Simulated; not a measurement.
All numbers below come from DFT PBE, scalar-relativistic, plane waves, PAW. Settings: cutoff 420 eV, Γ-centred meshes spaced at most about 0.3 Å⁻¹, and about 0.25 Å⁻¹ or finer for metals (2π included), Gaussian smearing. No spin polarisation.

All energies are static (0 K, no zero-point motion).

Question: Order these relaxed structures of Te₅As by energy, lowest first, with the energy over the lowest of them.
A.

```cif
data_structure
_symmetry_space_group_name_H-M 'P6/mmm'
_symmetry_Int_Tables_number 191
_cell_length_a 5.5499
_cell_length_b 5.5499
_cell_length_c 6.2309
_cell_angle_alpha 90.000
_cell_angle_beta 90.000
_cell_angle_gamma 120.000
_cell_volume 166.21
loop_
_atom_site_label
_atom_site_type_symbol
_atom_site_symmetry_multiplicity
_atom_site_Wyckoff_symbol
_atom_site_fract_x
_atom_site_fract_y
_atom_site_fract_z
_atom_site_occupancy
Te1 Te 4 h 0.33333 0.66667 0.26074 1
Te2 Te 1 a 0.00000 0.00000 0.00000 1
As1 As 1 b 0.00000 0.00000 0.50000 1
```

B.

```cif
data_structure
_symmetry_space_group_name_H-M 'R-3m:H'
_symmetry_Int_Tables_number 166
_cell_length_a 7.8208
_cell_length_b 7.8208
_cell_length_c 11.0368
_cell_angle_alpha 90.000
_cell_angle_beta 90.000
_cell_angle_gamma 120.000
_cell_volume 584.63
loop_
_atom_site_label
_atom_site_type_symbol
_atom_site_symmetry_multiplicity
_atom_site_Wyckoff_symbol
_atom_site_fract_x
_atom_site_fract_y
_atom_site_fract_z
_atom_site_occupancy
Te1 Te 6 c 0.33333 0.66667 0.82234 1
Te2 Te 9 e 0.00000 0.50000 0.00000 1
As1 As 3 b 0.33333 0.66667 0.16667 1
```

C.

```cif
data_structure
_symmetry_space_group_name_H-M 'F-43m'
_symmetry_Int_Tables_number 216
_cell_length_a 8.8641
_cell_length_b 8.8641
_cell_length_c 8.8641
_cell_angle_alpha 90.000
_cell_angle_beta 90.000
_cell_angle_gamma 90.000
_cell_volume 696.47
loop_
_atom_site_label
_atom_site_type_symbol
_atom_site_symmetry_multiplicity
_atom_site_Wyckoff_symbol
_atom_site_fract_x
_atom_site_fract_y
_atom_site_fract_z
_atom_site_occupancy
Te1 Te 16 e 0.37474 0.12526 0.37474 1
Te2 Te 4 d 0.25000 0.25000 0.75000 1
As1 As 4 b 0.50000 0.00000 0.00000 1
```

D.

```cif
data_structure
_symmetry_space_group_name_H-M 'P-6m2'
_symmetry_Int_Tables_number 187
_cell_length_a 3.9872
_cell_length_b 3.9872
_cell_length_c 12.9196
_cell_angle_alpha 90.000
_cell_angle_beta 90.000
_cell_angle_gamma 120.000
_cell_volume 177.88
loop_
_atom_site_label
_atom_site_type_symbol
_atom_site_symmetry_multiplicity
_atom_site_Wyckoff_symbol
_atom_site_fract_x
_atom_site_fract_y
_atom_site_fract_z
_atom_site_occupancy
Te1 Te 2 h 0.33333 0.66667 0.85368 1
Te2 Te 2 g 0.00000 0.00000 0.66914 1
Te3 Te 1 d 0.33333 0.66667 0.50000 1
As1 As 1 a 0.00000 0.00000 0.00000 1
```

Answer: B (0 meV/atom), D (44 meV/atom), A (261 meV/atom), C (562 meV/atom). Forms: B R-3m; D P-6m2; A P6/mmm; C F-43m. Counting all near atoms (for each partner element, those within 1.25 times its shortest distance or 1.15 times the sum of covalent radii, where it is the nearest in units of that sum or under 1.3; a plus sign parts groups by distance over the sum of covalent radii; the shortest distance is added where it exceeds 1.18 times the sum of covalent radii; a slash parts the counts of unlike sites): B has Te 3+1/4, As 6; D has Te 6/6+7, As 6; A has Te 2 from 3.1 Å/8, As 2+12 from 3.1 Å; C has Te 6+3/12 from 3.7 Å, As 16 from 3.7 Å. B holds Te–Te nets (shortest 2.99 Å); A holds Te–Te pairs (shortest 2.98 Å) (bonds between like non-metal atoms; other contacts aren't counted). All come from invented guesses. Even the lowest of the cells shown lies +0.16 eV/atom against the elements.

These runs have no spin–orbit coupling, which can matter for Te. In R-3m, P-6m2, P6/mmm, F-43m an odd number of electrons in the primitive cell allows no gap without spin; a larger cell or a magnetic state could open one. Cells relaxed within their symmetry can be saddle points. Some types were kept out of the candidates beforehand, so the set may lack a known form.
